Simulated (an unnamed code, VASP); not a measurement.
## Two plane-wave programs on TiSe

```xyz
2
Lattice="3.2966 0.0000 0.0000 0.0000 3.2966 0.0000 0.0000 0.0000 3.2966" Properties=species:S:1:pos:R:3 pbc="T T T"
Ti    0.0000    0.0000    0.0000
Se    1.6483    1.6483    1.6483
```

Alike in both runs: task single point; functional PBE; k mesh 6 × 6 × 6; occupations gaussian, width 0.1 eV; collinear spin.

|  | VASP | unnamed code |
| --- | --- | --- |
| version | VASP 6.6.1 | unnamed code |
| potentials or method | VASP PAW PBE potentials, release 64 (Ti_sv, Se) | scalar-relativistic, plane waves, PAW |
| plane-wave cutoff (eV) | 520 | 420 |
| valence electrons in the cell | 18 | 28 |

```csv
,VASP,unnamed code,unnamed code less VASP
gap on the k mesh at the Fermi level (eV),none,none,-
pressure (GPa),-8.1,-8.2,-0.10
net moment per atom (μB),0.00,0.00,0.000
```

A gap of «none» marks a metal or a gap that the smearing closes. The two sets of potentials don't hold the same shells in valence. The unnamed code warned: «seeded_moment_not_kept».

Cost of the runs:

- unnamed code: 4.2 s of wall time on 1 thread of an Arm Neoverse V1, started by `dft run input.yaml --threads 1 --pin off --max-ram 2048MiB --backend cpu --events-out ev --progress --plain --runs-dir out`.

Each run was timed once on a shared host, so it is rough. A run may also have computed things that aren't shown. The unnamed code was a development build. These times show the scale of the cost.
